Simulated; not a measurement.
Molecular dynamics on a 2×2×2 supercell (16 atoms) of InP (zincblende), relaxed with r2SCAN. Forces come from r2SCAN: a Langevin thermostat at fixed volume, 2200 K, steps of 2 fs. Spin polarisation is off, nuclei are classical, and the run is far too short for thermal averages.

```yaml
crystal:
  lattice:
    - [0.0, 5.9075751983, 5.9075751983]
    - [5.9075751983, 0.0, 5.9075751983]
    - [5.9075751983, 5.9075751983, 0.0]
  atoms:
    - { symbol: In, position: [0.0, 0.0, 0.0] }
    - { symbol: P, position: [0.125, 0.125, 0.125] }
    - { symbol: In, position: [0.0, 0.0, 0.5] }
    - { symbol: P, position: [0.125, 0.125, 0.625] }
    - { symbol: In, position: [0.0, 0.5, 0.0] }
    - { symbol: P, position: [0.125, 0.625, 0.125] }
    - { symbol: In, position: [0.0, 0.5, 0.5] }
    - { symbol: P, position: [0.125, 0.625, 0.625] }
    - { symbol: In, position: [0.5, 0.0, 0.0] }
    - { symbol: P, position: [0.625, 0.125, 0.125] }
    - { symbol: In, position: [0.5, 0.0, 0.5] }
    - { symbol: P, position: [0.625, 0.125, 0.625] }
    - { symbol: In, position: [0.5, 0.5, 0.0] }
    - { symbol: P, position: [0.625, 0.625, 0.125] }
    - { symbol: In, position: [0.5, 0.5, 0.5] }
    - { symbol: P, position: [0.625, 0.625, 0.625] }
kpoints:
  mp_grid: { grid: [2, 2, 2] }
hamiltonian:
  xc: r2scan
scf:
  occupations: { method: fermi_dirac, width: 0.19 }
md:
  ensemble: nvt_langevin
  temperature: 2200
  timestep: 2.0
  n_steps: 20
  initial_velocities: maxwell_boltzmann
  seed: 3507
```

Run as `dft run input.yaml --threads 4 --pin off --max-ram 3686MiB --backend cpu --events-out ev --progress --plain --runs-dir out`.

```tsv
step	t (fs)	T (K)	free energy F from step 0 (meV/atom)	kinetic energy (meV/atom)	largest force (eV/Å)
0	0	2062	0.0	266.6	0.00
1	2	2080	2.1	268.9	0.44
2	4	2069	8.3	267.5	0.90
3	6	2097	18.7	271.1	1.35
4	8	2240	33.1	289.5	1.79
5	10	1995	51.4	257.8	2.24
6	12	1799	71.6	232.6	2.68
7	14	1849	92.3	239.1	3.08
8	16	1564	112.2	202.2	3.44
9	18	1452	128.9	187.7	3.69
10	20	1366	143.3	176.5	3.81
11	22	1258	155.6	162.6	3.86
12	24	1140	163.5	147.4	3.80
13	26	1360	168.6	175.8	3.66
14	28	1275	173.0	164.8	3.45
```

The temperature starts at 2062 K, is lowest at step 12 (1140 K, 24 fs) and ends at 1275 K. The thermostat hasn't had time to restore it. The atoms start on their lattice sites with kinetic energy alone, so much of it first passes into potential energy. By the last step the atoms have moved 0.22 Å in the root mean square, the drift of the whole cell taken out, 0.38 Å at most. The job's limit cut the run after 14 of 20 steps.

Positions (Å) and forces (eV/Å) at step 14:
```
In  -0.018   0.018   0.131    -0.397  -0.113  -1.222
P    1.415   1.320   1.759     0.387   0.423  -2.258
In   3.018   2.952  -0.013    -0.711  -2.703  -0.516
P    4.195   4.381   1.382     1.804   1.748   1.525
In   2.854  -0.133   3.057     0.792  -0.640  -0.321
P    4.240   1.469   4.279     1.877   0.297   0.800
In   5.838   3.085   2.850    -0.168  -1.095   0.058
P    7.396   4.273   4.489    -0.397  -0.200  -0.339
In  -0.104   2.881   2.807     0.631  -0.072   2.004
P    1.366   4.493   4.307     0.298  -0.225   0.925
In   2.906   5.987   2.943     0.951  -0.824   1.493
P    4.746   7.278   4.647    -2.506   1.558  -1.783
In   3.132   3.038   5.881    -1.840  -0.458  -1.303
P    4.507   4.337   7.335    -0.475   1.705   0.635
In   5.982   5.756   5.889     1.587   0.020   1.787
P    7.661   7.565   7.538    -1.833   0.580  -1.486
```

Run time: the r2SCAN dynamics run behind this (16 atoms in its input) was stopped at its time limit after 7.6 min of wall time on 4 threads (processor not recorded). The program was a development build.
